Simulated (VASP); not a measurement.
Crystal: Tl2TeCl6.

```
Tl Te Cl
1.0
     0.00000    5.05350    5.05350
     5.05350    0.00000    5.05350
     5.05350    5.05350    0.00000
Tl Te Cl
2 1 6
Cartesian
  2.5267 2.5267 2.5267
  7.5802 7.5802 7.5802
  0.0000 0.0000 0.0000
  2.5503 5.0535 5.0535
  5.0535 2.5503 5.0535
  7.5567 5.0535 5.0535
  5.0535 7.5567 5.0535
  5.0535 5.0535 2.5503
  5.0535 5.0535 7.5567
```

The cell comes from a database or a generator and needn't be the stable form of this composition.

Base run:

* Program: VASP 6.6.1
* Functional: PBE
* Potentials or basis: VASP PAW PBE potentials, release 64 (Tl_d, Te, Cl)
* Cutoff: 520 eV
* k mesh: 3 × 3 × 3
* Occupations: gaussian, width 0.01 eV
* Spin: no spin polarisation

Its results: band gap on the k mesh 2.60 eV, indirect (least direct gap 2.93 eV); pressure 1.2 GPa; largest force 0.028 eV/Å.

Q: The run is repeated on the same cell with these changes: k mesh from 3 × 3 × 3 to 5 × 5 × 5; occupations from gaussian, width 0.01 eV to fermi-dirac, width 0.02 eV. What comes out?

A: Band gap on the k mesh 2.49 eV, indirect (least direct gap 2.76 eV); pressure 1.2 GPa; largest force 0.026 eV/Å.

Caveats: spin-orbit coupling is left out, which as a rule narrows the gap of such compounds by several tenths of an eV; an odd mesh through Γ misses points on the zone boundary, where band edges often lie.

Of two timed runs behind this (inputs of 9 atoms), the shorter needed 88 s of wall time and the longer 3.3 min, on one MPI rank of Intel Xeon Platinum 8259CL (Skylake/Cascade Lake). Launch command: `mpirun -np 1 vasp_std > vasp.out`. The hosts were shared with other jobs, which can slow a run.
